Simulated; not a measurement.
Theory: DFT PBE, scalar-relativistic, plane waves, PAW. All cells share a 420 eV cutoff and Γ-centred k meshes spaced about 0.3 Å⁻¹ or finer (0.25 for metals, 2π included). No spin polarisation.

Temperature and zero-point effects are left out.

Compare these two cells of Cd3In3O2, each relaxed at this level.

A.

```
Cd In O
1.0
     4.03076    0.00000    0.00000
     0.00000    4.03076    0.00000
     0.00000    0.00000   11.00356
Cd In O
3 3 2
Cartesian
  2.0154 0.0000 2.9449
  2.0154 2.0154 5.5018
  0.0000 2.0154 8.0586
  2.0154 0.0000 9.9821
  0.0000 2.0154 1.0215
  0.0000 0.0000 5.5018
  0.0000 0.0000 0.0000
  2.0154 2.0154 0.0000
```

B.

```
Cd In O
1.0
     3.34232    0.00000    0.00000
    -1.67116    2.89454    0.00000
     0.00000    0.00000   17.14184
Cd In O
3 3 2
Cartesian
  0.0000 1.9297 3.3253
  1.6712 0.9648 13.8165
  0.0000 0.0000 8.5709
  0.0000 0.0000 0.0000
  0.0000 1.9297 11.2487
  1.6712 0.9648 5.8931
  0.0000 1.9297 1.0984
  1.6712 0.9648 16.0434
```

Question: Which would you expect to be lower, and how large is the difference?

Answer: B is lower, by 180 meV/atom. A has space group P-4m2 (No. 115), 22.3 Å³/atom and no gap on its mesh; B has space group P-3m1 (No. 164), 20.7 Å³/atom and no gap. The denser one is the lower, and pressure would at first widen the difference. In A, around Cd on a site of symmetry 2mm lie 2 Cd at 3.26 Å, 6 In at 3.26–3.44 Å and 4 O at 3.57 Å; around In on a site of symmetry 2mm lie 4 O at 2.26 Å, 4 Cd at 3.44 Å, 4 In at 3.51 Å, 1 Cd at 3.97 Å and 4 In at 4.03 Å; around O on its first site lie 4 In at 2.26 Å, 4 O at 2.85 Å and 4 Cd at 3.57 Å; 3 more sites not described. In B, around Cd on a site of symmetry 3m lie 1 O at 2.23 Å, 3 In at 3.21 Å and 6 Cd at 3.34 Å; In on a site of symmetry -3m is surrounded by 6 O at 2.22 Å, 6 In at 3.34 Å and 6 Cd at 3.84 Å; O is surrounded by 3 In at 2.22 Å and 1 Cd at 2.23 Å; 2 more sites not described. Both come from trial cells of a structure search.

In P-4m2, P-3m1 an odd number of electrons in the primitive cell allows no gap without spin; a larger cell or a magnetic state could open one. Trial moments fell under 0.15 μB along the way in P-4m2 and P-3m1; another start might hold them. With atoms moved at random, B came back. A had no clear such test and can be a saddle point.

Wall time of the runs, where recorded: PBE single point (4 runs, 8 atoms), 7.3 to 21 s each on one thread; PBE cell relaxation (2 runs, 8 atoms), 46 s to 3.7 min each on one thread; PBE phonon run, 18 min on 3 threads. They ran on Intel Xeon 6975P-C (Granite Rapids). Launch command of the longest: `dft run input.yaml --threads 3 --pin off --max-ram 7680MiB --backend cpu --events-out ev --progress --plain --runs-dir out`. The times give a sense of scale, and aren't a controlled comparison. The hosts were shared, and the program was a development build.
